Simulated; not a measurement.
These are results of an electronic-structure code, DFT PBE, scalar-relativistic, plane waves, PAW, not measurements. Settings: cutoff 420 eV, Γ-centred meshes spaced at most about 0.3 Å⁻¹, and about 0.25 Å⁻¹ or finer for metals (2π included), Gaussian smearing. Spin is collinear in cells that carry moments; the others ran without spin or lost their moments.

Temperature and zero-point effects are left out.

Two forms of Mg3NiS4 were relaxed alike.

A. (parallel moments up to 1.3 μB) Space group I-42m (No. 121), tetragonal, a = 5.592 Å, c = 11.137 Å. Around Mg on a site of symmetry -4 lie 4 S at 2.46 Å; around Mg on a site of symmetry -42m lie 4 S at 2.47 Å; Ni has 4 S at 2.29 Å; S is surrounded by 1 Ni at 2.29 Å and 3 Mg at 2.46–2.47 Å.

B. (no moments) Space group I4/mmm (No. 139), tetragonal, a = 5.132 Å, c = 10.147 Å. Around Mg on a site of symmetry -4m2 lie 6 S at 2.54–2.57 Å; Mg on a site of symmetry 4/mmm has 4 S at 2.57 Å and 2 S at 2.74 Å; Ni has 2 S at 2.34 Å and 4 S at 2.57 Å; S on a site of symmetry mmm has 4 Mg at 2.54–2.57 Å and 2 Ni at 2.57 Å; around S on a site of symmetry 4mm lie 1 Ni at 2.34 Å, 4 Mg at 2.57 Å and 1 Mg at 2.74 Å.

Problem. Which form is favoured at zero pressure, and by what margin per atom?

Solution. B is lower, by 49 meV/atom. A has Mg and Ni ordered on zinc blende sites, space group I-42m (No. 121), 21.8 Å³/atom and no gap on its mesh; B has Mg and Ni ordered on rock salt sites, space group I4/mmm (No. 139), 16.7 Å³/atom and no gap. Counting S atoms around Mg and Ni (those within 1.25 times the shortest such distance or 1.15 times the sum of covalent radii, 1.27 where that leaves under three; a plus sign parts nearer from farther groups), A has Mg 4, Ni 4 and B has Mg 6, Ni 2+4. Their magnetic states differ too. The denser one is the lower, and pressure would at first widen the difference. Both come from invented guesses. Shaken at random and relaxed again, B came back.

No Hubbard U is applied to the 3d shell of Ni. Another magnetic order may lie lower. Cells without such a test can be saddle points.
